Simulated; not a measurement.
## Formation energy and levels of the vacancy V_Ca in CaO (Fm-3m)

Aim: at which Fermi levels does V_Ca in CaO (Fm-3m) change its charge? The model is a cell of 54 host atoms with 1 Ca taken out.

Method: place-levels on r2SCAN runs: charge-transition levels and formation energies with image-charge correction and potential alignment at the atomic sites; PAW set soft_1.

In doubt: warnings of the run leave room for a lower electronic state (in some of the runs), so energies may not be the lowest and differences between runs may mislead.

## 1. The structure

The cell holds 53 atoms: 26 Ca and 27 O. Cell: a = 9.867 Å, b = 9.867 Å, c = 9.867 Å, α = 60.0°, β = 60.0°, γ = 60.0°. It derives from CaO (space group Fm-3m). Nearest the centre at fractional (0.667, 0.667, 0.333): O28 at 2.33 Å, O32 at 2.33 Å, O44 at 2.33 Å, O34 at 2.33 Å, O46 at 2.33 Å, O50 at 2.33 Å, Ca13 at 3.29 Å, Ca47 at 3.29 Å.

Known beforehand: the electronic dielectric constant, 3.85, and the static one, 16.67, computed on the host (DFPT, PBEsol, on the r2SCAN cell), and a cell off the functional's own equilibrium shifts the ionic part.

The relaxed host is scaled by −3.0 % along all axes; the dielectric constants are those of the unstrained host.

The cell's shortest repeat is 9.9 Å.

## 2. The runs of each charge state

Levels follow from differences of total energies between charge states, each relaxed by itself.

Random displacements of about 0.05 Å break the site symmetry at the start, so that the relaxation can reach a distorted minimum if there is one. Forces are taken at one point at (¼, ¼, ¼). The cell holds 2 electrons more than the neutral one, with a uniform background that keeps it neutral on the whole.

The sampling was tested on the host first: at the k-points planned (1x1x1 shifted 0.25 0.25 0.25) its energy lies 0.006 eV an atom from the dense-mesh value, under the bound of 0.02 eV set for this test; that bounds the host's error, not the defect's.

One of the inputs; charge, spin and start change from state to state.

File qm2.relax/input.yaml:

```yaml
crystal:
  lattice:
    - [0.0, 6.97728485, 6.97728485]
    - [6.97728485, 0.0, 6.97728485]
    - [6.97728485, 6.97728485, 0.0]
  atoms:
    - { symbol: Ca, position: [0.0, 0.0, 0.0] }
    - { symbol: O, position: [0.16666667, 0.16666667, 0.16666667] }
[... 6 atom lines left out ...]
    - { symbol: Ca, position: [0.0, 0.33333333, 0.33333333] }
[... 3 atom lines left out ...]
    - { symbol: Ca, position: [0.0, 0.66666667, 0.0] }
[... 1 atom line left out ...]
    - { symbol: Ca, position: [0.0, 0.66666667, 0.33333333] }
[... 5 atom lines left out ...]
    - { symbol: Ca, position: [0.33333333, 0.0, 0.33333333] }
[... 6 atom lines left out ...]
    - { symbol: O, position: [0.5, 0.5, 0.5] }
[... 3 atom lines left out ...]
    - { symbol: O, position: [0.5, 0.83333333, 0.16666667] }
    - { symbol: Ca, position: [0.33333333, 0.66666667, 0.33333333] }
    - { symbol: O, position: [0.5, 0.83333333, 0.5] }
    - { symbol: Ca, position: [0.33333333, 0.66666667, 0.66666667] }
[... 1 atom line left out ...]
    - { symbol: Ca, position: [0.66666667, 0.0, 0.0] }
[... 1 atom line left out ...]
    - { symbol: Ca, position: [0.66666667, 0.0, 0.33333333] }
    - { symbol: O, position: [0.83333333, 0.16666667, 0.5] }
[... 3 atom lines left out ...]
    - { symbol: O, position: [0.83333333, 0.5, 0.16666667] }
    - { symbol: Ca, position: [0.66666667, 0.33333333, 0.33333333] }
    - { symbol: O, position: [0.83333333, 0.5, 0.5] }
    - { symbol: Ca, position: [0.66666667, 0.33333333, 0.66666667] }
[... 1 atom line left out ...]
    - { symbol: Ca, position: [0.66666667, 0.66666667, 0.0] }
    - { symbol: O, position: [0.83333333, 0.83333333, 0.16666667] }
[... 1 atom line left out ...]
    - { symbol: Ca, position: [0.66666667, 0.66666667, 0.66666667] }
    - { symbol: O, position: [0.83333333, 0.83333333, 0.83333333] }
  host:
    repeats: [3, 3, 3]
    atoms:
      - { symbol: Ca, position: [0.0, 0.0, 0.0] }
      - { symbol: O, position: [0.5, 0.5, 0.5] }
total_charge: -2
basis:
  ecutwfc: 500
  xc_grid: 2
hamiltonian:
  xc: r2scan
  pseudopotentials: { kind: paw, paw: { folder: soft_1 } }
kpoints:
  mp_grid: { grid: [1, 1, 1], shift: [0.25, 0.25, 0.25] }
scf:
  occupations: { method: fixed }
  max_iter: 60
output:
  forces: true
  charged_corrections:
    epsilon: 3.85
    static_epsilon: 16.67
    defect_position: [0.666667, 0.666667, 0.333333]
relax:
  f_tol: 0.02
  max_steps: 80
  random_displacement: { amplitude: 0.05, seed: 5919 }
checkpoint:
  write: "../qm2.relax.run"
  compress: false
  write_wavefunctions: true
  write_every: 100000
```

The run is started by

```sh
> dft run input.yaml --threads 4 --pin off --max-ram 15073MiB --backend cpu --events-out ev --progress --plain --runs-dir out
```

The relaxed structure is kept and the sampling changed to a 2×2×2 shifted mesh.

The run of this state that the levels use, under r2SCAN:

File qm2.point/input.yaml:

```yaml
crystal:
  checkpoint: "../qm2.relax.run"
  host: checkpoint
total_charge: -2
basis:
  ecutwfc: 500
  xc_grid: 2
hamiltonian:
  xc: r2scan
  pseudopotentials: { kind: paw, paw: { folder: soft_1 } }
kpoints:
  mp_grid: { grid: [2, 2, 2], shift: [0.5, 0.5, 0.5] }
scf:
  occupations: { method: fermi_dirac, width: 0.01 }
  max_iter: 60
output:
  forces: true
  eigenvalues: true
  charged_corrections:
    epsilon: 3.85
    static_epsilon: 16.67
    defect_position: [0.666667, 0.666667, 0.333333]
  eigenstates: { localisation: true }
  populations: true
checkpoint:
  read: "../qm2.relax.run"
  write: "../qm2.point.run"
  compress: false
  write_wavefunctions: false
  write_every: 100000
```

Relaxations under r2SCAN at one point at (¼, ¼, ¼); times on 4 threads of Arm Neoverse V2, shared host:

```csv
charge,moment (μB),occupations,outcome,steps,largest displacement against the far atoms (Å),time
−2,0,fixed,converged,4,0.14,63 s
−1,1,fixed,converged,9,0.14,5.9 min
0,0,fixed,not converged,-,-,50 s
0,0,fermi-dirac,converged,4,0.14,98 s
+1,1,fixed,not converged,2,-,4.2 min
+1,1,fermi-dirac,converged,5,0.13,9.5 min
0,2,fixed,converged,4,0.13,2.7 min
```

Single points under r2SCAN at a 2×2×2 shifted mesh; times on 4 threads of Arm Neoverse V2, shared host:

```csv
charge,moment (μB),occupations,outcome,time
−2,0,fermi-dirac,converged,72 s
−1,1,fermi-dirac,converged,3.4 min
0,0,fermi-dirac,converged,1.8 min
+1,1,fermi-dirac,converged,4 min
0,2,fermi-dirac,converged,3.4 min
```

Distances (Å) from the ideal centre to the nearest atoms after relaxation with r2SCAN:

```csv
charge,moment (μB),1.,2.,3.,4.,5.,6.
−2,0,O 2.46,O 2.47,O 2.47,O 2.47,O 2.47,O 2.48
−1,1,O 2.46,O 2.46,O 2.46,O 2.46,O 2.46,O 2.47
0,0,O 2.46,O 2.46,O 2.46,O 2.47,O 2.47,O 2.47
0,2,O 2.45,O 2.46,O 2.46,O 2.46,O 2.46,O 2.46
+1,1,O 2.45,O 2.45,O 2.45,O 2.45,O 2.46,O 2.46
```

## 3. Placing the levels, r2SCAN

A charged cell interacts with its images and the background, and its potential has another zero than the host's. place-levels removes the first by a point-charge model, screened by the static dielectric constant since the ions have relaxed around the charge, and the second by comparing potentials at atoms far from the defect.

The host is a run of the defect-free crystal in the same cutoffs, grids and k-points, so that basis and sampling errors cancel in part in the differences. The host is run in a cell of 2 atoms on a matching mesh. Its band edges are searched through the zone by a band path, so the gap is smaller than, or equal to, that on the mesh. Chemical potentials are energies per atom of Ca (fcc), run with the same functional and cutoff.

File levels.point.yaml:

```yaml
host:
  run: host.point.run
states: [qm2.point.run, qm1_M1.point.run, q0.point.run, qp1_M1.point.run, q0_M2.point.run]
geometry_from:
  qm2.point.run: qm2.relax.run
  qm1_M1.point.run: qm1_M1.relax.run
  q0.point.run: q0.relax_smeared.run
  qp1_M1.point.run: qp1_M1.relax_smeared.run
  q0_M2.point.run: q0_M2.relax.run
chemical_potentials:
  Ca:
    energy: -1821.671293
    dataset: <sha256 of the dataset>
epsilon: 3.85
static_epsilon: 16.67
vertical:
  - { from: qm2.point.run, to: qm2.point_neutral.run }
  - { from: qm1_M1.point.run, to: qm1_M1.point_neutral.run }
  - { from: qp1_M1.point.run, to: qp1_M1.point_neutral.run }
```

The run is started by

```sh
> dft place-levels levels.point.yaml -- --threads 4 --pin off --max-ram 15073MiB
```

Numbers of over 12 decimals in the logs are rounded to 6 here.

The log of the run:

```text
[... repeated set-up lines and file paths are left out, and long positions are rounded to six places ...]
(+1/0) 0.000 eV above the valence edge (-0.201 eV without the band-filling correction), 4.152 eV under the conduction edge
(0/-1) 0.116 eV above the valence edge, 4.037 eV under the conduction edge
(-1/-2) 0.415 eV above the valence edge, 3.737 eV under the conduction edge
formation energy of charge +1: +9.238 eV with the Fermi level at the valence edge
formation energy of charge 0: +9.238 eV with the Fermi level at the valence edge
formation energy of charge -1: +9.353 eV with the Fermi level at the valence edge
formation energy of charge -2: +9.769 eV with the Fermi level at the valence edge
vertical -2 to 0: no energy, since no alignment is typed
  the change from vertical[0].from (qm2.point.run) to vertical[0].to (qm2.point_neutral.run): by its potential at epsilon 3.85 it stands at 0.666 0.666 0.334, with an rms radius of about 5.7 Å (3.3 3.3 3.3 Å across the planes of the cell's vectors); [...]
vertical -1 to 0: no energy, since no alignment is typed
  the change from vertical[1].from (qm1_M1.point.run) to vertical[1].to (qm1_M1.point_neutral.run): by its potential at epsilon 3.85 it stands at 0.167 0.166 0.835, with an rms radius of about 5.8 Å (3.3 3.3 3.4 Å across the planes of the cell's vectors); [...]
vertical +1 to 0: no energy, since no alignment is typed
  the change from vertical[2].from (qp1_M1.point.run) to vertical[2].to (qp1_M1.point_neutral.run): by its spins about the atoms it stands at 0.665 0.665 0.333, with an rms radius of about 3.3 Å (1.9 1.9 1.9 Å across the planes of the cell's vectors); [...]
  edges by r2scan, gap 4.152 eV; the host is sampled to repeats of 19.73 Å
  the defect's cells are sampled to repeats of 19.73 Å, like sampling
  charge +1: -62815.4839 eV with its correction of -0.471 eV, at epsilon 16.67, aligned at sites: -0.6125 eV, mean over 21 atomic sites at or beyond 4.93 Å from the defect at [0.6667, 0.6667, 0.3333], with +0.000000 for the charge's moments and without [...]
  states[3] (qp1_M1.point.run): levels filled in part (TS 0.005 eV): its energy is of no whole electron's
  charge 0: +0.000 eV for its dipole among its images, +0.000 omitted
  charge -1: -62798.5703 eV with its correction of +0.624 eV, at epsilon 16.67, aligned at sites: -0.4825 eV, mean over 21 atomic sites at or beyond 4.93 Å from the defect at [0.6667, 0.6667, 0.3333], with +0.000000 for the charge's moments and without [...]
  states[1] (qm1_M1.point.run): levels filled in part (TS 0.005 eV): its energy is of no whole electron's
  charge -2: -62789.6553 eV with its correction of +1.440 eV, at epsilon 16.67, aligned at sites: -0.4360 eV, mean over 21 atomic sites at or beyond 4.93 Å from the defect at [0.6667, 0.6667, 0.3333], with -0.000000 for the charge's moments and without [...]
  charge 0: states[2] (q0.point.run) stands 0.120 eV higher, with a moment of 0.00 μB against 2.00
  states[2] (q0.point.run): levels filled in part (TS 0.014 eV): its energy is of no whole electron's
  of states[3] (qp1_M1.point.run): it parts from the run at its places by a charge that spreads by about 1.9 Å along one vector (1.4 Å or more is wide), by the spins about the atoms, where the cell does not tell a trapped carrier from a band state. [...]
  of states[4] (q0_M2.point.run): its alignment with the host at atomic sites is doubtful: the cell is too small to show whether the defect's potential has decayed: take a larger one; stability_check_not_made
  of states[1] (qm1_M1.point.run): it parts from the run at its places by a charge that spreads by about 3.4 Å along one vector (1.4 Å or more is wide), by its potential at epsilon 3.85, taken for that of held ions (one typed too small widens it), where the [...]
  of states[0] (qm2.point.run): it parts from the run at its places by a charge that spreads by about 3.3 Å along one vector (1.4 Å or more is wide), by its potential at epsilon 3.85, taken for that of held ions (one typed too small widens it), where the cell [...]
  of states[2] (q0.point.run): its alignment with the host at atomic sites is doubtful: the cell is too small to show whether the defect's potential has decayed: take a larger one
  of vertical[0].from (qm2.point.run): it parts from the run at its places by a charge that spreads by about 3.3 Å along one vector (1.4 Å or more is wide), by its potential at epsilon 3.85, taken for that of held ions (one typed too small widens it), where [...]
  vertical[0].to (qm2.point_neutral.run): levels filled in part (TS 0.014 eV): its energy is of no whole electron's
  vertical[1].from (qm1_M1.point.run): levels filled in part (TS 0.005 eV): its energy is of no whole electron's
  of vertical[1].from (qm1_M1.point.run): stability_check_not_made; [...]
  vertical[1].to (qm1_M1.point_neutral.run): levels filled in part (TS 0.014 eV): its energy is of no whole electron's
  vertical[2].from (qp1_M1.point.run): levels filled in part (TS 0.005 eV): its energy is of no whole electron's
  of vertical[2].from (qp1_M1.point.run): its moments are held at its close (magnetization.spin_locking), by a field of 0.009 eV a Bohr magneton, and its energy and levels are of the state that this holds: a run that lets them go can end lower; [...]
  vertical[2].to (qp1_M1.point_neutral.run): levels filled in part (TS 0.014 eV): its energy is of no whole electron's
```

Wall time 0.42 s (4 threads of Arm Neoverse V2, shared host).

Levels between the charges placed, in eV above the valence top:

```csv
,gap (eV),(+1/0),(0/−1),(−1/−2)
r2SCAN,4.15,0.00,0.12,0.42
```

Corrections by state:

```csv
charge,moment (μB),image terms and alignment (eV),band filling (eV),ε used,"over the lowest of its charge, as the program ranks them, band filling apart (eV)"
+1,1.0,-0.471,-0.201,16.67,0.000
0,2.0,0.000,-,-,0.000
−1,1.0,0.624,-,16.67,0.000
−2,0.0,1.440,-,16.67,0.000
0,0.0,0.000,-,-,0.120
```

The charged structures listed were also run neutral, and place-levels reads from each pair, by the potential or the spins, how wide the charge is by which they differ; that can be the carrier of either run.

```csv
charge,rms radius (Å),spread where it is widest against the cell (Å),wide from (Å),reading
+1,3.3,1.94,1.40,wide
−1,5.8,3.38,1.40,wide
−2,5.7,3.30,1.40,wide
```

The neutral runs of these pairs need not share the spin of the lowest neutral state, and very wide values only mean spread over the cell.

From the program's caveats on the states, each cut to its opening words:

- charge +1 (1 μB): it parts from the run at its places by a charge that spreads by about 1.9 Å along one vector (1.4 Å or more is wide), by the spins about the atoms, where the [...]
- charge +1 (1 μB): a band-filling correction moves a carrier to the host's band edge, which changes its energy by -0.201 eV
- charge +1 (1 μB), 0 (2 μB), −1 (1 μB), −2, 0: its alignment with the host at atomic sites is doubtful: the cell is too small to show whether the defect's potential has decayed: take a larger one
- charge +1 (1 μB): its moments are held at its close (magnetization.spin_locking), by a field of 0.009 eV a Bohr magneton, and its energy and levels are of the state that this [...]
- charge +1 (1 μB), 0 (2 μB), −1 (1 μB): flagged: stability check not made
- charge −1 (1 μB): it parts from the run at its places by a charge that spreads by about 3.4 Å along one vector (1.4 Å or more is wide), by its potential at epsilon 3.85, taken [...]
- charge −2: it parts from the run at its places by a charge that spreads by about 3.3 Å along one vector (1.4 Å or more is wide), by its potential at epsilon 3.85, taken [...]

The host's formation energy from the elements is -3.171 eV per atom at this strain; it sets how far the chemical potentials can move.

Limit set by the element alone; other compounds of these elements are not counted. Chemical potentials from the elements' reference states: Ca 0.00 eV, O -6.34 eV. Formation energies (Ca-rich), with the Fermi level at the valence top and at the conduction bottom (gap 4.15 eV):

```csv
charge,at valence top (eV),at conduction bottom (eV),correction included (eV)
+1,9.24,13.39,-0.67
0,9.24,9.24,0.00
−1,9.35,5.20,0.62
−2,9.77,1.46,1.44
```

```
Fermi level (eV)  lowest formation energy (eV)
            0.00                          9.24
            0.38                          8.98
            0.75                          8.26
            1.13                          7.51
            1.51                          6.75
            1.89                          6.00
            2.27                          5.24
            2.64                          4.48
            3.02                          3.73
            3.40                          2.97
            3.78                          2.22
            4.15                          1.46
```

Limit set by the element alone; other compounds of these elements are not counted. Chemical potentials from the elements' reference states: O 0.00 eV, Ca -6.34 eV. Formation energy by charge state (O-rich; gap 4.15 eV):

```csv
charge,at valence top (eV),at conduction bottom (eV),correction included (eV)
+1,2.90,7.05,-0.67
0,2.90,2.90,0.00
−1,3.01,-1.14,0.62
−2,3.43,-4.88,1.44
```

| Fermi level (eV) | lowest formation energy (eV) |
| --- | --- |
| 0.00 | 2.90 |
| 0.38 | 2.63 |
| 0.75 | 1.92 |
| 1.13 | 1.16 |
| 1.51 | 0.41 |
| 1.89 | -0.35 |
| 2.27 | -1.11 |
| 2.64 | -1.86 |
| 3.02 | -2.62 |
| 3.40 | -3.37 |
| 3.78 | -4.12 |
| 4.15 | -4.88 |

## 4. Summary of results

| Quantity | Value |
| --- | --- |
| gap of the host | 4.15 eV (r2SCAN) |
| level (plus 1/0) | 0.00 eV above the valence top (-0.20 eV above the valence top without the band-filling term) |
| level (0/minus 1) | 0.12 eV above the valence top |
| level (minus 1/minus 2) | 0.42 eV above the valence top |
| lowest of the charges placed, just above the valence top (0.02 eV) | 0 |
| lowest of the charges placed, just below the conduction bottom (0.02 eV) | −2 |
| lowest formation energy at mid-gap of the charges run, Ca-rich | 5.62 eV |
| lowest formation energy at mid-gap of the charges run, O-rich | -0.73 eV |

In words: Of the charges placed (−2, −1, 0 and +1), the lowest changes at 0.12 eV (0/−1) and 0.42 eV (−1/−2) above the valence top, in a gap of 4.15 eV. (0/−1) and (−1/−2) lie nearer to a band edge than the share of the finite-size correction in them (0.62 and 0.82 eV), and that correction holds for a localised charge alone. (0/−1) lies 0.12 eV from a band edge, less than the doubt on such levels. Charges below −2 were not placed, so these runs say nothing of levels that involve them. States placed: +1 at 1 μB; 0 at 2 μB and 0 μB; −1 at 1 μB; −2 at 0 μB. Other spin states or structures, where not listed, weren't placed. The program finds carriers beyond a band edge of the host and adds a band-filling term at charge +1 (-0.20 eV); steps to such a charge show no bound level, and a defect level inside a band would be read the same way. The program doubts the alignment of potentials for at least one state, a sign that the cell is small. Keep in mind: r2SCAN makes the gap too small and tends to spread out bound carriers; where a gas molecule sets a chemical potential or the host's formation energy, its binding is uncorrected; force components of up to 0.11 eV/Å remain in a run at the final settings.

[Logs are printed without paths, hosts, clocks, repeated set-up lines and the standing remarks that a program may print on its own settings, such as how far it seeks lower states.]

[Hosts, paths, dates, database ids (printed as entryN), source tags and the programs' standing remarks are cut or masked in the printed files.]

[Where a table of states has a column of steps, it counts the stored structures, which are thinned; the runs took as many ionic steps or more.]

[A defect's name tells the site on which it was built; relaxed atoms can leave that site.]

[For some hosts the program warned that the k-mesh of the response run may be too coarse for force constants and the static dielectric constant; such warnings are not shown here.]
